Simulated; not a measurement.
## Two runs on CsI

The cell was built from the rocksalt type and relaxed in the same program; it needn't be a known or the stable phase. The listed cell was then made from it by scaling, straining or moving an atom.

First run: DFT, PBE, all-electron PAW with datasets made for the crystal, scalar-relativistic.

Command: `dft run input.yaml --threads 1 --pin off --max-ram 2048MiB --backend cpu --events-out ev --progress --plain --runs-dir out` The run took 5.4 s on 1 thread of Arm Neoverse V2 (shared host), peak memory 0.46 GiB.

```yaml
crystal:
  lattice:
    - [0.0, 4.0041226704, 4.0041226704]
    - [4.0041226704, 0.0, 4.0041226704]
    - [4.0041226704, 4.0041226704, 0.0]
  atoms:
    - { symbol: Cs, position: [0.0, 0.0, 0.0] }
    - { symbol: I, position: [0.5, 0.5, 0.5] }
kpoints:
  mp_grid: { grid: [9, 9, 9] }
scf:
  occupations: { method: fermi_dirac, width: 0.05 }
hamiltonian:
  xc: pbe
  pseudopotentials: { kind: all_electron, datasets: crystal }
output:
  forces: true
  stress: true
  eigenvalues: true
  efg: { contact_densities: true }
```

Result: converged; pressure -0.41 GPa; gap on the k mesh 3.75 eV (the mesh can miss the band edges); 7 SCF iterations.

Spin–orbit coupling is left out, though it moves levels of the heavy atoms by tenths of an eV or more.

The input is then changed:

```diff
@@ -8,5 +8,5 @@
     - { symbol: I, position: [0.5, 0.5, 0.5] }
 kpoints:
-  mp_grid: { grid: [9, 9, 9] }
+  mp_grid: { grid: [9, 9, 9], shift: [0.5, 0.5, 0.5] }
 scf:
   occupations: { method: fermi_dirac, width: 0.05 }
```

What does the second run give?

It converged; energy at zero smearing 0.0 meV/atom from the first run; pressure -0.41 GPa; gap on the k mesh 3.82 eV (the mesh can miss the band edges); 7 SCF iterations.

The results part of its log:

```
SCF 1 converged in 7 iterations: F = -405530.570592 eV  dr2 = 8.63e-9
  Residual-converged pass: ⟨swp⟩=4.2  Hψ=2703  notcnv=0  max |occ|·‖R‖ = 5.3e-6 eV (tolerance 5.3e-6 eV)  dr2=9.09e-9  dr2_onsite=7.76e-9  max |Δocc| = 9.5e-21
  greatest PAW one-centre occupation: 0.919 electrons in one spin orbital (limit 2), on the Cs atom at site 0 (counted from 0), in its partial waves of l = 0
SCF converged after 7 iterations
Free energy (F): -405530.570592 eV
Harris-Foulkes:  -405530.570592 eV  (|F-HF|=1.07e-8)
Internal energy: -405530.570592 eV  (E = F + TS)
E sigma→0 (E₀):  -405530.570592 eV
Past the cutoff: the bands carry plane waves up to 1.75 times it, of which those up to 1.5 times it add -0.000357 eV an atom, each by itself; the spheres take 0.000206 eV an atom off the energy for waves past 1.75 times it
By the cutoff:   a pressure is off by up to 0.005 GPa (1.2 times the spheres' own share and the shells' term, over an atom's volume, and 0.004 GPa: a bound that held against runs at twice the plane waves)
Past the cutoffs: a stress includes 0.0015 GPa for waves and charges beyond them, in addition to the slope of what the spheres take
In the spheres:  the bands' charges fall short by 3.0e-6 e at most (sound up to 1e-3), those of shells solved beside the bands by 1.2e-7 e (sound up to 5e-4)
Fermi energy:    4.767705 eV
--- Per-component energies (eV) ---
  The terms above E_closure are by the made datasets' own strengths, without shells solved beside the bands.
--- Forces (eV/Å), atoms counted from 1 ---
  atom   1  Cs    -0.00000000     0.00000000     0.00000000
  atom   2  I      0.00000000    -0.00000000     0.00000000
  max |Σ_I F_I| component: 7.36e-29 eV/Å
--- Stress (GPa, compression-positive) ---
       -0.410500      -0.000001      -0.000001
       -0.000001      -0.410500      -0.000001
       -0.000001      -0.000001      -0.410500
  P = ⅓ Tr σ = -0.4105 GPa (-4.105 kbar)
  It holds what live shells' own plane waves past their cutoff add
--- PAW observables at the nuclei: V_zz in 10²¹ V/m², potentials from the cell's mean, atoms counted from 1 ---
  atom   1  Cs V_zz =    -0.000064   η = 0.0000   by run symmetry: allowed
            electrostatic potential = -9370.414490 V   contact ρ = 1900306.574080 e/Å³
  atom   2  I  V_zz =    +0.000064   η = 0.0000   by run symmetry: allowed
            electrostatic potential = -8884.449217 V   contact ρ = 1603725.431167 e/Å³
--- Band table (eV; the first three rows and the last of 85) ---
  k-point 0: bands = ["-17.3338", "-7.3615", "-4.1239", "-4.1239", "-4.1230", "2.7431", "2.7603", "2.7603", "6.5806", "8.4250"]
  k-point 1: bands = ["-17.3331", "-7.3651", "-4.1291", "-4.1224", "-4.1175", "2.6144", "2.7063", "2.7409", "6.8642", "8.3612"]
  k-point 2: bands = ["-17.3317", "-7.3723", "-4.1327", "-4.1228", "-4.1103", "2.4043", "2.6192", "2.6627", "7.4561", "8.3847"]
  k-point 84: bands = ["-17.3293", "-7.3856", "-4.1275", "-4.1275", "-4.0992", "2.1049", "2.5054", "2.5054", "8.4856", "8.9218"]
```
